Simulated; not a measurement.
## ZrSe3 at a changed volume — 91Zr NMR of the central transition

Cell: a structure deposited in the COD, relaxed with PBE at fixed cell and then changed (volume scaled by 1.02, ions relaxed).

Space group P2_1/m (No. 11); a = 5.4458, b = 3.7950, c = 9.5126 Å, β = 97.50°.

```
site  Wyckoff  site symmetry       x       y       z
  Zr       2e              m  0.7146  0.2500  0.3437
 Se3       2e              m  0.8889  0.7500  0.1698
 Se5       2e              m  0.4541  0.7500  0.1762
 Se7       2e              m  0.7630  0.7500  0.5546
```

One atom of each set is listed.

Computed with an electronic-structure code: DFT, PBE, plane waves and PAW, scalar-relativistic, 420 eV cutoff, Γ-centred 8×12×5 k-points, Fermi–Dirac smearing 0.02 eV.

91Zr has I = 5/2 and Q = -176.0 mb (Pyykkö 2018); at 23.5 T its Larmor frequency is ν₀ = 93.4 MHz. Only the quadrupole interaction is simulated: positions count from each site's isotropic chemical shift, and J coupling is left out, as are shift anisotropy and dipolar coupling, which fast spinning averages.

**Question.** Give C_Q, η, the quadrupolar product P_Q = |C_Q|(1 + η²/3)^½, the second-order isotropic shift and the breadth of the pattern (fast magic-angle spinning) for each Zr site.

**Answer.** 

| site | first shell | C_Q (MHz) | η | P_Q (MHz) | δ_QIS (ppm) | breadth (kHz) |
| --- | --- | --- | --- | --- | --- | --- |
| Zr | 8 Se at 2.75–2.89 Å | 2.22 | 0.40 | 2.28 | -3.57 | 0.772 |

δ_QIS = −(ν_Q²/30ν₀²)[I(I+1) − 3/4](1 + η²/3) × 10⁶ ppm with ν_Q = 3|C_Q|/[2I(2I−1)]; it falls as 1/B₀² in ppm, and the breadth as 1/B₀ in kHz.

Without spin–orbit coupling (the program notes it for Zr) the gradients can shift by some per cent, and by up to a factor of two, as the program warns. With a gap of 0.3 eV on this mesh, the gradients can still move by some per cent as the k-mesh gets denser.

Cost: the run behind this (8 atoms in its input) took 6.4 min of wall time on one thread of Arm Neoverse V2, with a peak memory of 1.7 GiB. Command: `dft run input.yaml --threads 1 --pin off --max-ram 3072MiB --backend cpu --events-out ev --progress --plain --runs-dir out`. The host was shared with other jobs. The program was a development build.
